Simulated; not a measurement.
A set of 12 reactions (ligand exchange), with CCSD(T)/CBS values in kJ/mol:

```
                                                                            reaction      ΔE
                         `C=CC[SiH](F)F` + `N[SiH2]F` → `F[SiH2]N[SiH](F)F` + `C=CC`   -73.9
             `C=C[SiH2][AsH2]` + `N[SiH](Cl)Cl` → `C=C[SiH2]N[SiH](Cl)Cl` + `[AsH3]`   -30.0
                  `O[SiH2][SiH](O)[SiH3]` + H₂Se → `O[SiH]([SiH3])[SeH]` + `O[SiH3]`   -83.0
                                            `ClBCl` + `CC(=O)O` → `CC(=O)OBCl` + HCl   -16.2
`[NH2][GaH][SiH2][SiH3]` + `[OH][Cd][Cl]` → `[SiH3][O][Cd][Cl]` + `[NH2][GaH][SiH3]`   -94.2
                         `[SH][GeH3]` + `N[SiH](F)Cl` → `F[SiH](Cl)[NH][GeH3]` + H₂S    30.3
                            `C[S][SnH2][Cl]` + `N=C=O` → `O=C=[N][SnH2][Cl]` + CH₃SH    15.5
                           `C[SiH](O)O[SiH](O)O` + NH₃ → `C[SiH](N)O` + `O[SiH](O)O`    74.7
                       `BCS[SiH2]F` + `O[Si](O)(O)O` → `O[Si](O)(O)O[SiH2]F` + `BCS`   -59.2
       `O[SiH2]O[SiH2][SiH3]` + `O[SiH](O)S` → `O[SiH2]S[SiH](O)O` + `O[SiH2][SiH3]`    48.6
                                      `[CH3][GaH][F]` + H₂Se → `[F][GaH][SeH]` + CH₄  -114.9
                         `B[SiH](B)[SiH2]C` + `C[SeH]` → `C[SiH2][Se]C` + `B[SiH2]B`   -47.2
```

Gas-phase electronic energies from the program, PBE0-D4/def2-TZVP geometries. CCSD(T)/CBS adds triple-zeta CCSD(T) − MP2 to the extrapolated MP2 energy (def2 sets, frozen cores). This one scheme is used for every species. DFT in def2-TZVPP. def2 core potentials past Kr. For As, Cd, Ga, Ge, Se, Sn outer-core shells are correlated without core-valence functions, which leaves a few kJ/mol of doubt a bond. Scalar relativity is left out up to krypton. Each species was taken in one conformer, which may not be the lowest.

Give the mean, mean absolute and largest difference (level minus CCSD(T)/CBS, kJ/mol) for: r2SCAN-D4, PBE0-D4, PBE, r2SCAN, HF/def2-TZVPP, MP2/def2-TZVPP, SCS-MP2/def2-TZVPP, CCSD(T)/def2-TZVPP, HF/def2-QZVPP, MP2/def2-QZVPP, SCS-MP2/def2-QZVPP, HF/CBS(def2), MP2/CBS(def2), CCSD/CBS(def2). (An estimate is asked.)

Computed: 
```json
{"level": "r2SCAN-D4", "mean": "3.4", "mean absolute": "5.5", "largest": "10.7"}
{"level": "PBE0-D4", "mean": "5.6", "mean absolute": "8.8", "largest": "16.9"}
{"level": "PBE", "mean": "9.1", "mean absolute": "13.8", "largest": "26.0"}
{"level": "r2SCAN", "mean": "3.5", "mean absolute": "5.8", "largest": "9.8"}
{"level": "HF/def2-TZVPP", "mean": "-8.7", "mean absolute": "14.0", "largest": "-36.8"}
{"level": "MP2/def2-TZVPP", "mean": "-2.2", "mean absolute": "3.0", "largest": "-9.1"}
{"level": "SCS-MP2/def2-TZVPP", "mean": "-3.8", "mean absolute": "4.9", "largest": "-15.9"}
{"level": "CCSD(T)/def2-TZVPP", "mean": "-0.8", "mean absolute": "2.7", "largest": "-6.6"}
{"level": "HF/def2-QZVPP", "mean": "-9.1", "mean absolute": "14.9", "largest": "-37.9"}
{"level": "MP2/def2-QZVPP", "mean": "-1.9", "mean absolute": "2.8", "largest": "-10.1"}
{"level": "SCS-MP2/def2-QZVPP", "mean": "-3.5", "mean absolute": "4.4", "largest": "-13.9"}
{"level": "HF/CBS(def2)", "mean": "-9.2", "mean absolute": "15.0", "largest": "-38.0"}
{"level": "MP2/CBS(def2)", "mean": "-1.4", "mean absolute": "3.8", "largest": "-11.4"}
{"level": "CCSD/CBS(def2)", "mean": "-1.1", "mean absolute": "2.0", "largest": "5.2"}
```

The largest T1 diagnostic in the set is 0.018, for `N=C=O` (customary mark 0.02).

CCSD(T)/CBS is a level of theory with its own doubt, and the functionals carry their triple-zeta basis error, so these figures describe this set and don't rank the functionals.

Wall-clock times of runs on species here (2 to 15 atoms): PBE0-D4/def2-TZVPP single point (47 runs), 0.2 to 20 s each on 2 to 4 threads, plus one NVIDIA H100 GPU for 4 of the runs; r2SCAN-D4/def2-TZVPP single point (47 runs), 0.45 to 14 s each on 2 to 4 threads, plus one NVIDIA H100 GPU for 4 of the runs; CCSD(T)/def2-QZVPP single point (11 runs), 0.95 s to 2.5 min each on 2 to 4 threads, plus one NVIDIA H100 GPU for 3 of the runs; CCSD(T)/def2-TZVPP single point (47 runs), 0.25 s to 20 min each on 2 to 4 threads, plus one NVIDIA H100 GPU for 9 of the runs; PBE0-D4/def2-TZVP relaxation (47 runs), 0.6 s to 3.6 min each on 2 to 4 threads, plus one NVIDIA H100 GPU for 4 of the runs; PBE0-D4/def2-TZVP vibrational analysis (36 runs), 1.5 s to 5.9 min each on 2 to 4 threads. They ran on various AMD EPYC, Arm Neoverse and Intel Xeon processors (where recorded). Some hosts and some GPUs were shared, so the times are rough. The program was a development build.
